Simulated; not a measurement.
Sb started on a C site next to a C vacancy in zincblende SiC, 63 atoms, charge 0

The calculation used an electronic-structure code, DFT, PBEsol, PAW, plane waves.

Command:

```sh
dft run in.yaml --threads 7 --pin off --max-ram 13300MiB --runs-dir r --events-out ev --progress --plain
```

The input less its lattice and atoms (starting moments on atoms near the defect: 3 μB in all):

```yaml
crystal:
  symmetry: { detect: false }
kpoints:
  mp_grid: { grid: [1, 1, 1], shift: [0.25, 0.25, 0.25] }
hamiltonian:
  xc: pbesol
magnetization:
  spin_polarized: true
scf:
  occupations: { method: fermi_dirac, width: 0.01 }
relax:
  f_tol: 0.03
  max_steps: 80
  escape_saddle: false
  adjacent_minimum: "off"
output:
  forces: true
  eigenvalues: true
  populations: true
```

Start:

```xyz
63
Lattice="8.7137 0.0000 0.0000 0.0000 8.7137 0.0000 0.0000 0.0000 8.7137" Properties=species:S:1:pos:R:3 pbc="T T T"
Si    0.0070    0.0038    0.0181
Si    8.7127    0.0083    4.3566
Si    0.0366    4.3809    0.0057
Si    8.7017    4.3844    4.3479
Si    4.3593    8.6848    8.7110
Si    4.3807    0.0087    4.3740
Si    4.3282    4.3677    8.7113
Si    4.3341    4.3263    4.3704
Si    2.1883    2.1528    0.0199
Si    2.1827    2.1824    4.3626
Si    2.1957    6.5456    8.7057
Si    2.1627    6.5274    4.3540
Si    6.4912    2.1690    0.0144
Si    6.5516    2.1970    4.3975
Si    6.5282    6.5590    0.0392
Si    6.5192    6.5297    4.3425
Si    2.2074    0.0027    2.1961
Si    2.1577    8.6681    6.5544
Si    2.1388    4.3536    2.2146
Si    2.1397    4.3718    6.5652
Si    6.5582    8.7085    2.1573
Si    6.5212    8.6688    6.5570
Si    6.5094    4.3378    2.1655
Si    6.5357    4.3782    6.5932
Si    0.0280    2.1854    2.1713
Si    8.6984    2.1947    6.5261
Si    0.0031    6.5232    2.1968
Si    8.7128    6.5261    6.5482
Si    4.3577    2.1416    2.1786
Si    4.3680    2.1684    6.5391
Si    4.3823    6.5044    2.1828
Si    4.3485    6.5254    6.5097
C     1.0962    1.0836    1.1011
C     1.1074    1.0657    5.4546
C     1.1049    5.4413    1.0842
C     1.1053    5.4421    5.4627
C     5.4656    1.0833    1.0398
C     5.4430    1.1103    5.4518
C     5.4200    5.4266    1.0514
C     3.2708    3.2600    1.0602
C     3.3185    7.6238    1.0881
C     3.2739    7.6337    5.4329
C     7.6354    3.2751    1.1005
C     7.6186    3.3150    5.4643
C     7.6176    7.6532    1.0819
C     7.6253    7.6062    5.4456
C     3.2481    1.0820    3.2527
C     3.2769    1.0949    7.6208
C     3.2571    5.4456    3.2976
C     3.2776    5.4523    7.6005
C     7.6242    1.0585    3.2515
C     7.6088    1.0760    7.5705
C     7.6231    5.4293    3.2577
C     7.6209    5.4293    7.6423
C     1.1159    3.2591    3.2854
C     1.0701    3.2233    7.6385
C     1.0527    7.6426    3.2631
C     1.1072    7.6589    7.6448
C     5.4013    3.3104    3.2431
C     5.4504    3.2298    7.5970
C     5.4383    7.6457    3.2890
C     5.4643    7.6404    7.6076
Sb    5.4274    5.4332    5.4483
```

Steps:

```
 step  energy less the first (eV)  largest force component (eV/Å)
start                       0.000                          13.551
    1                     -10.912                           6.088
    2                     -14.936                           3.181
    3                     -16.540                           0.896
    4                     -16.896                           0.578
    5                     -16.936                           0.134
    6                     -16.941                           0.095
    7                     -16.942                           0.050
    8                     -16.944                           0.004
```

A structure on the way, about -14.94 eV from the start:

```xyz
63
Lattice="8.7137 0.0000 0.0000 0.0000 8.7137 0.0000 0.0000 0.0000 8.7137" Properties=species:S:1:pos:R:3 pbc="T T T"
Si    0.0039    0.0085    0.0063
Si    0.0197    0.0227    4.3552
Si    0.0316    4.3637    0.0226
Si    0.0023    4.3658    4.3470
Si    4.3624    8.7081    0.0059
Si    4.3629    0.0143    4.3558
Si    4.3356    4.3547    8.7091
Si    4.1018    4.0735    4.1940
Si    2.1819    2.1633    0.0097
Si    2.1976    2.2024    4.3374
Si    2.1806    6.5440    0.0084
Si    2.1618    6.5377    4.3513
Si    6.5195    2.1595    0.0119
Si    6.5443    2.1899    4.3687
Si    6.5300    6.5479    0.0247
Si    6.6920    6.6988    4.1769
Si    2.1913    8.7101    2.1944
Si    2.1507    8.7075    6.5427
Si    2.1475    4.3462    2.1915
Si    2.1564    4.3457    6.5829
Si    6.5472    0.0146    2.1603
Si    6.5282    8.6981    6.5487
Si    6.5236    4.3398    2.1611
Si    6.7068    4.1990    6.7510
Si    0.0154    2.1791    2.1811
Si    0.0084    2.1685    6.5289
Si    0.0166    6.5310    2.1752
Si    0.0069    6.5329    6.5507
Si    4.3538    2.1447    2.1675
Si    4.3629    2.1936    6.5652
Si    4.3696    6.5185    2.1830
Si    4.1762    6.7079    6.6944
C     1.0976    1.0835    1.0989
C     1.1089    1.0889    5.4469
C     1.1039    5.4483    1.0912
C     1.1052    5.4381    5.4549
C     5.4566    1.0829    1.0671
C     5.4315    1.1160    5.4445
C     5.4318    5.4351    1.0708
C     3.2662    3.2633    1.0776
C     3.2932    7.6223    1.0912
C     3.2419    7.6603    5.4352
C     7.6310    3.2640    1.0926
C     7.6503    3.2717    5.4550
C     7.6221    7.6371    1.0876
C     7.6497    7.6379    5.4488
C     3.2659    1.0709    3.2514
C     3.2655    1.0912    7.6205
C     3.2286    5.4481    3.2672
C     3.2421    5.4544    7.6450
C     7.6263    1.0799    3.2658
C     7.6176    1.0815    7.5975
C     7.6488    5.4349    3.2322
C     7.6554    5.4520    7.6728
C     1.0846    3.2699    3.2705
C     1.0714    3.2366    7.6474
C     1.0711    7.6314    3.2668
C     1.0982    7.6396    7.6416
C     5.4398    3.2527    3.2260
C     5.4504    3.2265    7.6521
C     5.4415    7.6641    3.2497
C     5.4593    7.6502    7.6393
Sb    5.4128    5.3918    5.4176
```

End:

```
Si C Sb
1.0
     8.71371    0.00000    0.00000
     0.00000    8.71371    0.00000
     0.00000    0.00000    8.71371
Si C Sb
32 30 1
Direct
  0.99935 0.99918 0.99914
  0.00597 0.00580 0.49995
  0.00172 0.49948 0.00291
  0.00369 0.49790 0.50082
  0.49966 0.00155 0.00291
  0.49808 0.00351 0.50082
  0.50157 0.50139 0.00682
  0.44976 0.44958 0.45525
  0.24788 0.24771 0.00397
  0.25736 0.25719 0.48218
  0.24568 0.75323 0.00447
  0.25080 0.74826 0.49976
  0.75340 0.24551 0.00447
  0.74844 0.25063 0.49976
  0.75134 0.75116 0.00071
  0.77068 0.77052 0.47885
  0.24911 0.99701 0.24960
  0.24832 0.00617 0.74928
  0.24226 0.50097 0.24177
  0.26498 0.48829 0.76468
  0.75128 0.00170 0.24862
  0.74823 0.00463 0.75080
  0.75170 0.49932 0.24973
  0.77563 0.47381 0.77700
  0.99719 0.24894 0.24960
  0.00635 0.24815 0.74928
  0.00187 0.75110 0.24862
  0.00480 0.74806 0.75081
  0.50115 0.24209 0.24177
  0.48847 0.26481 0.76468
  0.49949 0.75153 0.24973
  0.47399 0.77545 0.77700
  0.12297 0.12280 0.12714
  0.13481 0.13463 0.62173
  0.12130 0.62788 0.12298
  0.13574 0.61599 0.62772
  0.62806 0.12113 0.12298
  0.61617 0.13557 0.62772
  0.62772 0.62755 0.12823
  0.37438 0.37420 0.12580
  0.37471 0.87575 0.12548
  0.36907 0.88233 0.62508
  0.87592 0.37454 0.12548
  0.88251 0.36889 0.62508
  0.87580 0.87562 0.12550
  0.88117 0.88100 0.62612
  0.37625 0.11999 0.36806
  0.37303 0.12469 0.87987
  0.36573 0.62620 0.36392
  0.37079 0.62794 0.89062
  0.87491 0.12523 0.37686
  0.87754 0.12574 0.87396
  0.88250 0.62435 0.37225
  0.88104 0.62676 0.87976
  0.12017 0.37608 0.36806
  0.12486 0.37285 0.87987
  0.12540 0.87473 0.37686
  0.12591 0.87737 0.87396
  0.62638 0.36556 0.36392
  0.62812 0.37062 0.89063
  0.62452 0.88233 0.37225
  0.62693 0.88086 0.87976
  0.60375 0.60358 0.61739
```

The calculation finished and met its thresholds.

Time: 100 s of wall time on 7 threads of a Neoverse-V2 processor, on a host shared with other runs; peak host memory 1.9 GiB.

Question: How much energy did the relaxation gain, and which atom moved most?

Answer: 16.94 eV in 8 steps, from a start with small random displacements; atom 8 (Si) moved 0.71 Å, the median atom 0.07 Å (drift of the whole cell removed).

The moment started at 3 μB and ended at 1.0 μB; no other spin state is shown. The program warned that the state may not be the lowest. The one k point has no symmetry partners, which can distort the end along one axis.
